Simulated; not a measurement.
AlBO₃ on the sites of NaNbO3 (No. 148): a relaxation of cell and atoms in a PAW code (PBEsol). The starting cell was estimated from covalent radii.

```yaml
crystal:
  lattice:
    - [2.30549244, 1.33107668, 4.42465028]
    - [-2.30549244, 1.33107668, 4.42465028]
    - [0.0, -2.66215336, 4.42465028]
  atoms:
    - { symbol: Al, position: [0.64242836, 0.64242836, 0.64242836] }
    - { symbol: Al, position: [0.35757164, 0.35757164, 0.35757164] }
    - { symbol: B, position: [0.85253969, 0.85253969, 0.85253969] }
    - { symbol: B, position: [0.14746031, 0.14746031, 0.14746031] }
    - { symbol: O, position: [0.03143485, 0.80966202, 0.4389286] }
    - { symbol: O, position: [0.80966202, 0.4389286, 0.03143485] }
    - { symbol: O, position: [0.4389286, 0.03143485, 0.80966202] }
    - { symbol: O, position: [0.96856515, 0.19033798, 0.5610714] }
    - { symbol: O, position: [0.19033798, 0.5610714, 0.96856515] }
    - { symbol: O, position: [0.5610714, 0.96856515, 0.19033798] }
kpoints:
  mp_grid: { grid: [6, 6, 6] }
hamiltonian:
  xc: pbesol
scf:
  occupations: { method: fermi_dirac, width: 0.03 }
relax:
  f_tol: 0.01
  cell: {}
  max_steps: 120
output:
  write_density: true
  write_potential: true
  elf: true
  volumetric_format: npy
```

Of the 30 recorded frames of the trajectory, 15 are shown, each with fractional positions and then forces in eV/Å along x, y and z. The last, and any step after a large change of cell, is solved on a basis re-selected at its cell; pressure is positive in compression.

Step 1: energy 0.0 meV/atom from step 1, largest force component 1.946 eV/Å, pressure -26.16 GPa; a = 5.164 Å, b = 5.164 Å, c = 5.164 Å, α = 53.04°, β = 53.04°, γ = 53.04°
```
Al 0.6424 0.6424 0.6424     0.000   0.000  -0.177
Al 0.3576 0.3576 0.3576     0.000   0.000   0.177
B  0.8525 0.8525 0.8525     0.000   0.000   0.840
B  0.1475 0.1475 0.1475     0.000   0.000  -0.840
O  0.0314 0.8097 0.4389     1.932   0.546  -1.414
O  0.8097 0.4389 0.0314    -0.494  -1.946  -1.414
O  0.4389 0.0314 0.8097    -1.438   1.400  -1.414
O  0.9686 0.1903 0.5611    -1.932  -0.546   1.414
O  0.1903 0.5611 0.9686     0.494   1.946   1.414
O  0.5611 0.9686 0.1903     1.438  -1.400   1.414
```

Step 2: energy -152.4 meV/atom from step 1, largest force component 1.281 eV/Å, pressure -16.82 GPa; a = 4.969 Å, b = 4.969 Å, c = 4.969 Å, α = 54.84°, β = 54.84°, γ = 54.84°
```
Al 0.6430 0.6430 0.6430     0.000   0.000   0.006
Al 0.3570 0.3570 0.3570     0.000   0.000  -0.006
B  0.8532 0.8532 0.8532     0.000   0.000   1.281
B  0.1468 0.1468 0.1468     0.000   0.000  -1.281
O  0.0455 0.7979 0.4307     1.139   0.011  -1.005
O  0.7979 0.4307 0.0455    -0.560  -0.992  -1.005
O  0.4307 0.0455 0.7979    -0.579   0.981  -1.005
O  0.9545 0.2021 0.5693    -1.139  -0.011   1.005
O  0.2021 0.5693 0.9545     0.560   0.992   1.005
O  0.5693 0.9545 0.2021     0.579  -0.981   1.005
```

Step 3: energy -202.1 meV/atom from step 1, largest force component 1.598 eV/Å, pressure +16.24 GPa; a = 4.806 Å, b = 4.806 Å, c = 4.806 Å, α = 54.26°, β = 54.26°, γ = 54.26°
```
Al 0.6457 0.6457 0.6457     0.000   0.000   0.954
Al 0.3543 0.3543 0.3543     0.000   0.000  -0.954
B  0.8587 0.8587 0.8587     0.000   0.000   1.598
B  0.1413 0.1413 0.1413     0.000   0.000  -1.598
O  0.0599 0.7736 0.4288    -1.115   0.871   0.945
O  0.7736 0.4288 0.0599     1.312   0.530   0.945
O  0.4288 0.0599 0.7736    -0.197  -1.402   0.945
O  0.9401 0.2264 0.5712     1.115  -0.871  -0.945
O  0.2264 0.5712 0.9401    -1.312  -0.530  -0.945
O  0.5712 0.9401 0.2264     0.197   1.402  -0.945
```

Step 4: energy -242.0 meV/atom from step 1, largest force component 1.648 eV/Å, pressure +0.20 GPa; a = 4.866 Å, b = 4.866 Å, c = 4.866 Å, α = 54.70°, β = 54.70°, γ = 54.70°
```
Al 0.6462 0.6462 0.6462     0.000   0.000   0.298
Al 0.3538 0.3538 0.3538     0.000   0.000  -0.298
B  0.8601 0.8601 0.8601     0.000   0.000   1.648
B  0.1399 0.1399 0.1399     0.000   0.000  -1.648
O  0.0557 0.7832 0.4270    -0.038   0.558  -0.004
O  0.7832 0.4270 0.0557     0.502  -0.246  -0.004
O  0.4270 0.0557 0.7832    -0.464  -0.312  -0.004
O  0.9443 0.2168 0.5730     0.038  -0.558   0.004
O  0.2168 0.5730 0.9443    -0.502   0.246   0.004
O  0.5730 0.9443 0.2168     0.464   0.312   0.004
```

Step 5: energy -318.7 meV/atom from step 1, largest force component 2.238 eV/Å, pressure +2.90 GPa; a = 4.882 Å, b = 4.882 Å, c = 4.882 Å, α = 54.68°, β = 54.68°, γ = 54.68°
```
Al 0.6497 0.6497 0.6497     0.000   0.000   0.258
Al 0.3503 0.3503 0.3503     0.000   0.000  -0.258
B  0.8729 0.8729 0.8729     0.000   0.000   2.238
B  0.1271 0.1271 0.1271     0.000   0.000  -2.238
O  0.0597 0.7839 0.4165     0.110   0.589  -0.019
O  0.7839 0.4165 0.0597     0.455  -0.390  -0.019
O  0.4165 0.0597 0.7839    -0.565  -0.199  -0.019
O  0.9403 0.2161 0.5835    -0.110  -0.589   0.019
O  0.2161 0.5835 0.9403    -0.455   0.390   0.019
O  0.5835 0.9403 0.2161     0.565   0.199   0.019
```

Step 6: energy -427.8 meV/atom from step 1, largest force component 2.254 eV/Å, pressure +8.98 GPa; a = 4.932 Å, b = 4.932 Å, c = 4.932 Å, α = 54.16°, β = 54.16°, γ = 54.16°
```
Al 0.6534 0.6534 0.6534     0.000   0.000   0.213
Al 0.3466 0.3466 0.3466     0.000   0.000  -0.213
B  0.8876 0.8876 0.8876     0.000   0.000   2.254
B  0.1124 0.1124 0.1124     0.000   0.000  -2.254
O  0.0654 0.7855 0.4042     0.480   0.074  -0.389
O  0.7855 0.4042 0.0654    -0.175  -0.453  -0.389
O  0.4042 0.0654 0.7855    -0.304   0.378  -0.389
O  0.9346 0.2145 0.5958    -0.480  -0.074   0.389
O  0.2145 0.5958 0.9346     0.175   0.453   0.389
O  0.5958 0.9346 0.2145     0.304  -0.378   0.389
```

Step 7: energy -524.6 meV/atom from step 1, largest force component 1.001 eV/Å, pressure +10.64 GPa; a = 5.026 Å, b = 5.026 Å, c = 5.026 Å, α = 53.39°, β = 53.39°, γ = 53.39°
```
Al 0.6569 0.6569 0.6569     0.000   0.000   0.205
Al 0.3431 0.3431 0.3431     0.000   0.000  -0.205
B  0.9023 0.9023 0.9023     0.000   0.000   1.001
B  0.0977 0.0977 0.0977     0.000   0.000  -1.001
O  0.0705 0.7834 0.3941     0.587  -0.459  -0.527
O  0.7834 0.3941 0.0705    -0.691  -0.279  -0.527
O  0.3941 0.0705 0.7834     0.104   0.738  -0.527
O  0.9295 0.2166 0.6059    -0.587   0.459   0.527
O  0.2166 0.6059 0.9295     0.691   0.279   0.527
O  0.6059 0.9295 0.2166    -0.104  -0.738   0.527
```

Step 23: energy -611.7 meV/atom from step 1, largest force component 0.010 eV/Å, pressure +0.01 GPa; a = 5.759 Å, b = 5.759 Å, c = 5.759 Å, α = 46.54°, β = 46.54°, γ = 46.54°
```
Al 0.6654 0.6654 0.6654     0.000   0.000  -0.010
Al 0.3346 0.3346 0.3346     0.000   0.000   0.010
B  0.9239 0.9239 0.9239     0.000   0.000  -0.006
B  0.0761 0.0761 0.0761     0.000   0.000   0.006
O  0.0677 0.7635 0.3772     0.002   0.000   0.001
O  0.7635 0.3772 0.0677    -0.001  -0.001   0.001
O  0.3772 0.0677 0.7635    -0.001   0.002   0.001
O  0.9323 0.2365 0.6228    -0.002   0.000  -0.001
O  0.2365 0.6228 0.9323     0.001   0.001  -0.001
O  0.6228 0.9323 0.2365     0.001  -0.002  -0.001
```

Step 24: energy -611.7 meV/atom from step 1, largest force component 0.005 eV/Å, pressure +0.01 GPa; a = 5.760 Å, b = 5.760 Å, c = 5.760 Å, α = 46.53°, β = 46.53°, γ = 46.53°
```
Al 0.6654 0.6654 0.6654     0.000   0.000  -0.005
Al 0.3346 0.3346 0.3346     0.000   0.000   0.005
B  0.9239 0.9239 0.9239     0.000   0.000  -0.004
B  0.0761 0.0761 0.0761     0.000   0.000   0.004
O  0.0677 0.7635 0.3772     0.001   0.000   0.000
O  0.7635 0.3772 0.0677    -0.001  -0.001   0.000
O  0.3772 0.0677 0.7635     0.000   0.001   0.000
O  0.9323 0.2365 0.6228    -0.001   0.000   0.000
O  0.2365 0.6228 0.9323     0.001   0.001   0.000
O  0.6228 0.9323 0.2365     0.000  -0.001   0.000
```

Step 25: energy -613.0 meV/atom from step 1, largest force component 0.005 eV/Å, pressure +0.08 GPa; a = 5.760 Å, b = 5.760 Å, c = 5.760 Å, α = 46.53°, β = 46.53°, γ = 46.53°
```
Al 0.6654 0.6654 0.6654     0.000   0.000  -0.005
Al 0.3346 0.3346 0.3346     0.000   0.000   0.005
B  0.9239 0.9239 0.9239     0.000   0.000  -0.004
B  0.0761 0.0761 0.0761     0.000   0.000   0.004
O  0.0677 0.7635 0.3772     0.001   0.000   0.000
O  0.7635 0.3772 0.0677    -0.001  -0.001   0.000
O  0.3772 0.0677 0.7635     0.000   0.001   0.000
O  0.9323 0.2365 0.6228    -0.001   0.000   0.000
O  0.2365 0.6228 0.9323     0.001   0.001   0.000
O  0.6228 0.9323 0.2365     0.000  -0.001   0.000
```

Step 26: energy -612.7 meV/atom from step 1, largest force component 0.002 eV/Å, pressure +0.03 GPa; a = 5.790 Å, b = 5.790 Å, c = 5.790 Å, α = 46.27°, β = 46.27°, γ = 46.27°
```
Al 0.6654 0.6654 0.6654     0.000   0.000  -0.001
Al 0.3346 0.3346 0.3346     0.000   0.000   0.001
B  0.9244 0.9244 0.9244     0.000   0.000   0.000
B  0.0756 0.0756 0.0756     0.000   0.000   0.000
O  0.0673 0.7630 0.3768     0.000   0.000  -0.002
O  0.7630 0.3768 0.0673     0.000   0.000  -0.002
O  0.3768 0.0673 0.7630     0.000   0.000  -0.002
O  0.9327 0.2370 0.6232     0.000   0.000   0.002
O  0.2370 0.6232 0.9327     0.000   0.000   0.002
O  0.6232 0.9327 0.2370     0.000   0.000   0.002
```

Step 27: energy -612.6 meV/atom from step 1, largest force component 0.002 eV/Å, pressure 0.00 GPa; a = 5.798 Å, b = 5.798 Å, c = 5.798 Å, α = 46.20°, β = 46.20°, γ = 46.20°
```
Al 0.6654 0.6654 0.6654     0.000   0.000   0.001
Al 0.3346 0.3346 0.3346     0.000   0.000  -0.001
B  0.9246 0.9246 0.9246     0.000   0.000   0.000
B  0.0754 0.0754 0.0754     0.000   0.000   0.000
O  0.0672 0.7629 0.3766     0.000   0.000   0.002
O  0.7629 0.3766 0.0672     0.000   0.000   0.002
O  0.3766 0.0672 0.7629     0.000   0.000   0.002
O  0.9328 0.2371 0.6234     0.000   0.000  -0.002
O  0.2371 0.6234 0.9328     0.000   0.000  -0.002
O  0.6234 0.9328 0.2371     0.000   0.000  -0.002
```

Step 28: energy -613.1 meV/atom from step 1, largest force component 0.002 eV/Å, pressure +0.02 GPa; a = 5.798 Å, b = 5.798 Å, c = 5.798 Å, α = 46.20°, β = 46.20°, γ = 46.20°
```
Al 0.6654 0.6654 0.6654     0.000   0.000   0.001
Al 0.3346 0.3346 0.3346     0.000   0.000  -0.001
B  0.9246 0.9246 0.9246     0.000   0.000   0.000
B  0.0754 0.0754 0.0754     0.000   0.000   0.000
O  0.0672 0.7629 0.3766     0.000   0.000   0.002
O  0.7629 0.3766 0.0672     0.000   0.000   0.002
O  0.3766 0.0672 0.7629     0.000   0.000   0.002
O  0.9328 0.2371 0.6234     0.000   0.000  -0.002
O  0.2371 0.6234 0.9328     0.000   0.000  -0.002
O  0.6234 0.9328 0.2371     0.000   0.000  -0.002
```

Step 29: energy -612.9 meV/atom from step 1, largest force component 0.001 eV/Å, pressure 0.00 GPa; a = 5.813 Å, b = 5.813 Å, c = 5.813 Å, α = 46.08°, β = 46.08°, γ = 46.08°
```
Al 0.6655 0.6655 0.6655     0.000   0.000   0.000
Al 0.3345 0.3345 0.3345     0.000   0.000   0.000
B  0.9248 0.9248 0.9248     0.000   0.000   0.000
B  0.0752 0.0752 0.0752     0.000   0.000   0.000
O  0.0670 0.7627 0.3764     0.000   0.000  -0.001
O  0.7627 0.3764 0.0670     0.000   0.000  -0.001
O  0.3764 0.0670 0.7627     0.000   0.000  -0.001
O  0.9330 0.2373 0.6236     0.000   0.000   0.001
O  0.2373 0.6236 0.9330     0.000   0.000   0.001
O  0.6236 0.9330 0.2373     0.000   0.000   0.001
```

Step 30: energy -613.1 meV/atom from step 1, largest force component 0.001 eV/Å, pressure +0.01 GPa; a = 5.813 Å, b = 5.813 Å, c = 5.813 Å, α = 46.08°, β = 46.08°, γ = 46.08°
```
Al 0.6655 0.6655 0.6655     0.000   0.000   0.000
Al 0.3345 0.3345 0.3345     0.000   0.000   0.000
B  0.9248 0.9248 0.9248     0.000   0.000   0.000
B  0.0752 0.0752 0.0752     0.000   0.000   0.000
O  0.0670 0.7627 0.3764     0.000   0.000  -0.001
O  0.7627 0.3764 0.0670     0.000   0.000  -0.001
O  0.3764 0.0670 0.7627     0.000   0.000  -0.001
O  0.9330 0.2373 0.6236     0.000   0.000   0.001
O  0.2373 0.6236 0.9330     0.000   0.000   0.001
O  0.6236 0.9330 0.2373     0.000   0.000   0.001
```

In 25 steps the volume changed by +14.1 %; between the first SCF and the last, each on a basis chosen for its cell, the energy fell by 613 meV an atom. At the end: space group R-3 (No. 148), trigonal; conventional cell a = 4.550 Å, c = 15.557 Å, 9.30 Å³ an atom. Al is surrounded by 6 O at 1.90–1.91 Å; B is surrounded by 3 O at 1.40 Å; O is surrounded by 1 B at 1.40 Å and 2 Al at 1.90–1.91 Å.

Run as `dft run input.yaml --threads 4 --pin off --max-ram 4608MiB --backend cpu --events-out ev --progress --plain --runs-dir out`. It took 3.3 min on 4 threads of Intel(R) Xeon(R) Processor @ 2.50GHz (Skylake/Cascade Lake) (shared host), load about 0.8 per core; peak host memory 0.51 GiB.

The structure was generated, not taken from experiment, and needn't be the ground state; spin polarisation is off.
